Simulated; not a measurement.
These are results of an electronic-structure code, DFT PBE, scalar-relativistic, plane waves, PAW, not measurements. Settings: cutoff 420 eV, Γ-centred meshes spaced at most about 0.3 Å⁻¹, and about 0.25 Å⁻¹ or finer for metals (2π included), Gaussian smearing. Spin is collinear in cells that carry moments; the others ran without spin or lost their moments.

Each guess is relaxed in cell and atoms at zero pressure, on a coarse mesh first where it starts far from rest and then on a converged one. The steps can't lower the symmetry of the start, but it can rise. Energies are static (0 K, no zero-point motion).

Two unrelaxed guesses for Sr4NbO:

A.

```cif
data_structure
_symmetry_space_group_name_H-M 'P4/mmm'
_symmetry_Int_Tables_number 123
_cell_length_a 4.3938
_cell_length_b 4.3938
_cell_length_c 6.7334
_cell_angle_alpha 90.000
_cell_angle_beta 90.000
_cell_angle_gamma 90.000
_cell_volume 129.99
loop_
_atom_site_label
_atom_site_type_symbol
_atom_site_symmetry_multiplicity
_atom_site_Wyckoff_symbol
_atom_site_fract_x
_atom_site_fract_y
_atom_site_fract_z
_atom_site_occupancy
Sr1 Sr 4 i 0.50000 0.00000 0.71414 1
Nb1 Nb 1 d 0.50000 0.50000 0.50000 1
O1 O 1 a 0.00000 0.00000 0.00000 1
```

B.

```cif
data_structure
_symmetry_space_group_name_H-M 'F-43m'
_symmetry_Int_Tables_number 216
_cell_length_a 8.6205
_cell_length_b 8.6205
_cell_length_c 8.6205
_cell_angle_alpha 90.000
_cell_angle_beta 90.000
_cell_angle_gamma 90.000
_cell_volume 640.62
loop_
_atom_site_label
_atom_site_type_symbol
_atom_site_symmetry_multiplicity
_atom_site_Wyckoff_symbol
_atom_site_fract_x
_atom_site_fract_y
_atom_site_fract_z
_atom_site_occupancy
Sr1 Sr 16 e 0.62500 0.12500 0.87500 1
Nb1 Nb 4 a 0.00000 0.00000 0.00000 1
O1 O 4 d 0.25000 0.25000 0.75000 1
```

Problem. Do they relax into the same structure? If not, which is lower?

Solution. No. A ends lower, by 0.97 eV/atom. A: P4/mmm at 21.7 Å³/atom → P4/mmm at 31.5 Å³/atom; B: F-43m at 26.7 Å³/atom → F-43m at 39.4 Å³/atom. Counting Nb or Sr atoms around O (for each partner element, those within 1.25 times its shortest distance or 1.15 times the sum of covalent radii, where it is the nearest in units of that sum or under 1.3; the shortest distance is added where it is long for a bond), the end of A has O 8 and the end of B has O 12 from 4.1 Å. End of A. Conventional cell: a = 5.104 Å, c = 7.258 Å. Around Sr lie 2 O at 3.05 Å, 2 Nb at 3.22 Å, 1 Sr at 3.32 Å, 4 Sr at 3.61 Å and 1 Sr at 3.93 Å; Nb is surrounded by 8 Sr at 3.22 Å; O is surrounded by 8 Sr at 3.05 Å. End of B. Conventional cell: a = 9.818 Å. Sr is surrounded by 6 Sr at 3.46–3.48 Å, 3 Nb at 4.07 Å and 3 O at 4.07 Å; Nb is surrounded by 12 Sr at 4.07 Å and 4 O at 4.25 Å; around O lie 12 Sr at 4.07 Å and 4 Nb at 4.25 Å (long contacts).

Ends held by symmetry can be saddle points. Neither end is the lowest form computed: that has space group P4/mmm (No. 123) and lies 0.38 eV/atom below the better end. Even the lowest of the cells shown lies +0.19 eV/atom against the elements. A magnetic state wasn't ruled out in cells without spin, among them P4/mmm. Another magnetic order may lie lower. Some structure types and database cells were kept out of the candidates from the start, so a known form may be missing.
